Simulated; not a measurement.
The calculation used DFT PBE, scalar-relativistic, plane waves, PAW. All cells share a 420 eV cutoff and Γ-centred k meshes spaced at most about 0.3 Å⁻¹ (about 0.25 or finer for metals, 2π included). No spin polarisation.

All energies are static (0 K, no zero-point motion).

Problem. Order these relaxed structures of Be2ZnTe2Se by energy, lowest first, with the energy over the lowest of them.
A.

```xyz
6
Lattice="3.7488 0.0000 0.0000 0.0000 3.7488 0.0000 0.0000 0.0000 11.4873" Properties=species:S:1:pos:R:3 pbc="T T T"
Be    1.8744    0.0000    0.2026
Be    0.0000    1.8744    0.2026
Zn    0.0000    0.0000    5.3135
Te    1.8744    1.8744   10.1078
Te    0.0000    0.0000    1.7811
Se    1.8744    1.8744    5.3671
```

B.

```xyz
6
Lattice="3.1048 -6.5355 0.0000 3.1048 6.5355 0.0000 0.0000 0.0000 3.3386" Properties=species:S:1:pos:R:3 pbc="T T T"
Be    3.1048   -1.5703    0.0000
Be    3.1048    1.5703    0.0000
Zn    0.0000    0.0000    0.0000
Te    1.5524   -3.2678    1.6693
Te    1.5524    3.2678    1.6693
Se    3.1048    0.0000    1.6693
```

Solution. A (0 meV/atom), B (519 meV/atom). Forms: A P4mm; B Cmmm. Counting Se or Te atoms around Be and Zn (for each partner element, those within 1.25 times its shortest distance or 1.15 times the sum of covalent radii, where it is the nearest in units of that sum or under 1.3; a plus sign parts groups by distance over the sum of covalent radii; the shortest distance is added where it exceeds 1.18 times the sum of covalent radii): A has Be 4, Zn 4; B has Be 2+4, Zn 4 from 3.5 Å. Both come from invented guesses.

No dispersion correction is applied, so the spacing and binding between layers, chains or molecules are poorly described (P4mm), and this can change margins and order among such cells. Spin–orbit coupling, which can matter for Te, is left out. Cells relaxed within their symmetry can be saddle points. Some types were kept out of the candidates beforehand, so the set may lack a known form.
